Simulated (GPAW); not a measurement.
Crystal: CoO.

```
Co O
1.0
     2.82845    0.00000    0.00000
    -1.41423    2.44951    0.00000
     0.00000    0.00000    2.72172
Co O
1 1
Direct
  0.00000 0.00000 0.50000
  0.66667 0.33333 0.00000
```

The cell was built by a generator and needn't be a form met in nature.

- Program: GPAW 26.7.0
- Task: relaxation of cell and atoms
- Functional: LDA
- Potentials or basis: the program's PAW data sets (release 1.2.1) made for this functional
- Cutoff: 800 eV
- Basis: pw
- k mesh: 8 × 8 × 7
- Occupations: fermi-dirac, width 0.05 eV
- Spin: collinear spin, ferromagnetic start
- Starting moments: [2.0, 0.0] μB

At the start: pressure -16.8 GPa; volume 9.43 Å³/atom.

**Question.** Where does the relaxation end?

**Answer.** Over 7 steps the energy falls by 40.1 meV/atom and the volume is 8.69 Å³/atom (-7.8 %); space group P-6m2 (No. 187, to 0.05 Å); moment 2.98 μB per cell.

Step by step:
```csv
step,energy change (eV),largest force (eV/Å),pressure (GPa),volume (Å³)
1,0.0000,0.0000,-16.80,18.86
2,-0.0364,0.0000,-12.94,18.46
3,-0.0780,0.0000,1.33,17.30
4,-0.0791,0.0000,-0.10,17.40
5,-0.0794,0.0000,-0.32,17.42
6,-0.0801,0.0000,-0.58,17.41
7,-0.0801,0.0000,-0.25,17.38
```

Final structure:
```xyz
2
Lattice="2.7437 0.0000 0.0000 -1.3719 2.3761 0.0000 0.0000 0.0000 2.6659" Properties=species:S:1:pos:R:3 pbc="T T T"
Co    0.0000    0.0000    1.3330
O     1.3719    0.7920    0.0000
```

Caveat: each step starts from the last one's moments, so a moment once lost doesn't come back; the real-space grid changes only in steps as the cell moves; a cell with one magnetic atom can't hold antiferromagnetic order, which such compounds often take.

Time and hardware: the LDA cell relaxation behind this (2 atoms in its input) needed 2.8 min on one thread of Arm Neoverse V1. The host was shared with other jobs.
